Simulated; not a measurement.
## Structure types of InSb compared at 22 GPa

Structure types of InSb are relaxed in primitive cells with their symmetry kept at 22 GPa, on PAW files; LAPW relaxes the small cells further and takes the PAW cell for the others (marked *). The enthalpy is E + pV at zero temperature, without zero-point motion. Only the types listed were tried, and differences under about 5 meV/atom are mesh noise. The real phase may be another.

All numbers are PBE results (scalar-relativistic) from the program, with Fermi–Dirac smearing of 0.05 eV, no spin polarisation. Methods: LAPW: all electrons, basis error target 0.5 meV/atom; PAW: frozen-core files, cutoff 420 eV.

k meshes: rocksalt 12×12×12, CsCl 12×12×12, zincblende 12×12×12, wurtzite 9×9×5, NiAs 9×9×5.

Spin–orbit coupling is left out, which matters for the heavy atoms.

Question: Order the types by LAPW enthalpy, lowest first.
A. rocksalt
B. NiAs
C. wurtzite
D. zincblende
E. CsCl

Answer: E (0 meV/atom), A (113 meV/atom), B (149 meV/atom), D (730 meV/atom), C (737 meV/atom).

```tsv
start type	ends as	a, b, c (Å)	V (Å³/atom)	H − H(lowest), LAPW (meV/atom)	same, PAW
rocksalt	rocksalt, Fm-3m	5.657, 5.657, 5.657	22.63	112.5	112.3
CsCl	CsCl, Pm-3m	3.493, 3.493, 3.493	21.30	0.0	0.0
zincblende	zincblende, F-43m	6.015, 6.015, 6.015	27.20	730.2	729.8
wurtzite*	wurtzite, P6_3mc	4.216, 4.216, 7.055	27.15	737.4	737.0
NiAs*	NiAs, P6_3/mmc	3.709, 3.709, 7.537	22.45	148.7	148.5
```

Question: Split the lead of CsCl over rocksalt into energy and pV.

Answer: For rocksalt less CsCl: ΔE = -70.5 meV/atom, and p·ΔV = 22 GPa × +1.3326 Å³ × 6.242 meV/(GPa·Å³) = +183.0 meV/atom, together 112.5 meV/atom. CsCl wins by its smaller volume, against the internal energy.

Timing: 10 timed runs behind this (inputs of 2 to 4 atoms) took 14 s to 2.3 min of wall time each (median 53 s), on one thread of Intel Xeon Platinum 8259CL (Skylake/Cascade Lake). Launch command: `dft run input.yaml --threads 1 --pin off --max-ram 3584MiB --backend cpu --events-out ev --progress --plain --runs-dir out`. The hosts were shared, so the times are rough. The program was a development build.
